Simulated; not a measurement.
# A trial form of Cd₃Se₂

Theory: DFT PBE, scalar-relativistic, plane waves, PAW. Cutoff 420 eV, Gaussian smearing, Γ-centred meshes. Cell and atoms relax first on a coarse mesh, the cell is then made exact in the group found at 0.06 to 0.08 Å, and last on a converged mesh; the steps can't lower the symmetry of their start. No spin polarisation.

The guess for Cd₃Se₂ was proposed by analogy with related compounds (P3m1, No. 156). Its size is a guess.

```cif
data_structure
_symmetry_space_group_name_H-M 'P3m1'
_symmetry_Int_Tables_number 156
_cell_length_a 4.2500
_cell_length_b 4.2500
_cell_length_c 9.4000
_cell_angle_alpha 90.000
_cell_angle_beta 90.000
_cell_angle_gamma 120.000
_cell_volume 147.04
loop_
_atom_site_label
_atom_site_type_symbol
_atom_site_symmetry_multiplicity
_atom_site_Wyckoff_symbol
_atom_site_fract_x
_atom_site_fract_y
_atom_site_fract_z
_atom_site_occupancy
Cd1 Cd 1 b 0.33333 0.66667 0.36200 1
Cd2 Cd 1 a 0.00000 0.00000 0.00000 1
Cd3 Cd 1 c 0.66667 0.33333 0.80000 1
Se1 Se 1 a 0.00000 0.00000 0.27700 1
Se2 Se 1 b 0.33333 0.66667 0.63800 1
```

Energies over the elements count from the elements' standard structures at the same level, with no fitted energy shifts.

Q: What does it relax into?

A: The symmetry stays P3m1 (No. 156). The volume per atom grows by 1.4 %, from 29.4 to 29.8 Å³. The shortest distance goes from 2.58 Å (Cd–Se) to 2.66 Å (Cd–Se). Conventional cell: a = 4.251 Å, c = 9.526 Å. Around Cd on its first site lie 4 Se at 2.66 Å; around Cd on its second site lie 1 Se at 2.71 Å and 3 Cd at 3.15 Å; Cd on its third site is surrounded by 3 Se at 2.71 Å and 3 Cd at 3.15 Å; Se on its first site has 4 Cd at 2.66–2.71 Å; Se on its second site is surrounded by 4 Cd at 2.66–2.71 Å.

```yaml
crystal:
  lattice:
    - [4.25105, 0.00000, 0.00000]
    - [-2.12553, 3.68152, 0.00000]
    - [0.00000, 0.00000, 9.52568]
  atoms:
    - { symbol: Cd, position: [0.33333, 0.66667, 0.37928] }
    - { symbol: Cd, position: [0.00000, 0.00000, 0.98763] }
    - { symbol: Cd, position: [0.66667, 0.33333, 0.77976] }
    - { symbol: Se, position: [0.00000, 0.00000, 0.27222] }
    - { symbol: Se, position: [0.33333, 0.66667, 0.65812] }
```

Q: How does it come out in energy, and is it a metal?

A: The energy over the elements is −0.34 eV/atom. The gap on the 12×12×4 mesh of the 5-atom cell is 0 eV (the bands meet within 0.015 eV).

The last run used Gaussian smearing of 0.01 eV. The zero gap may come from the functional, which often closes small gaps, or the cell may be a true semimetal. The reference form of Se is held partly by dispersion forces, which this level lacks. A structure relaxed within its symmetry needn't be a true minimum. Another cell of the same search, in P6_3/mmc, lies 44 meV/atom lower, so this cell isn't the stable form at this level.

Run times: 3 of the runs behind this (PBE cell relaxation; inputs of 5 to 10 atoms) needed 32 s to 4.5 min of wall time each, on one thread of Arm Neoverse V1. Launch command: `dft run input.yaml --threads 1 --pin off --max-ram 2560MiB --backend cpu --events-out ev --progress --plain --runs-dir out`. The hosts were shared, and the program was a development build.
